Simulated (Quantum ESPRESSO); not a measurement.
Crystal: TiCl2.

```
Ti Cl
1.0
     3.36206   -2.06101    0.00000
     3.36206    2.06101    0.00000
    -0.00331    0.00000    4.74120
Ti Cl
1 2
Direct
  0.00000 0.00000 0.00000
  0.68790 0.68790 0.28890
  0.31210 0.31210 0.71110
```

The cell comes from a database or a generator and needn't be the stable form of this composition.

Base run:

| Quantity | Value |
| --- | --- |
| Program | Quantum ESPRESSO 7.5 |
| Functional | revPBE |
| Potentials or basis | SPMS 1.0 PBE |
| Cutoff | 952 eV |
| Density cutoff | 3810 eV |
| k mesh | 5 × 5 × 4 |
| Occupations | gaussian, width 0.05 eV |
| Spin | collinear spin, ferromagnetic start |
| Starting moments | [2.0, 0.0, 0.0] μB |
| Hubbard terms | Ti d U = 5 eV |

Its results: band gap on the k mesh 3.58 eV, indirect (least direct gap 4.20 eV); pressure 5.4 GPa; net moment 2.00 μB per cell; site moments Ti +1.60; Cl -0.02 μB; largest force 1.354 eV/Å.

Question: The run is repeated on the same cell with these changes: functional from revPBE to PW91. What comes out?

Answer: Band gap on the k mesh 3.41 eV, indirect (least direct gap 4.04 eV); pressure 3.3 GPa; net moment 2.00 μB per cell; site moments Ti +1.59; Cl -0.01 μB; largest force 1.350 eV/Å.

PW91 binds more tightly than revPBE, so the same cell stands under less pressure.

Caveats: the potentials were made for another functional, which shifts forces and pressure; an odd mesh through Γ misses points on the zone boundary, where band edges often lie.

Wall times with 3 atoms in the input: revPBE+U single point, 85 s; PW91+U single point, 86 s. They ran on 2 MPI ranks of Arm Neoverse V1. Launch command: `OMP_NUM_THREADS=1 mpirun -n 2 pw.x -nk 2 -in pw.in > pw.out`. Each time covers all that its run computed. The hosts were shared with other jobs.
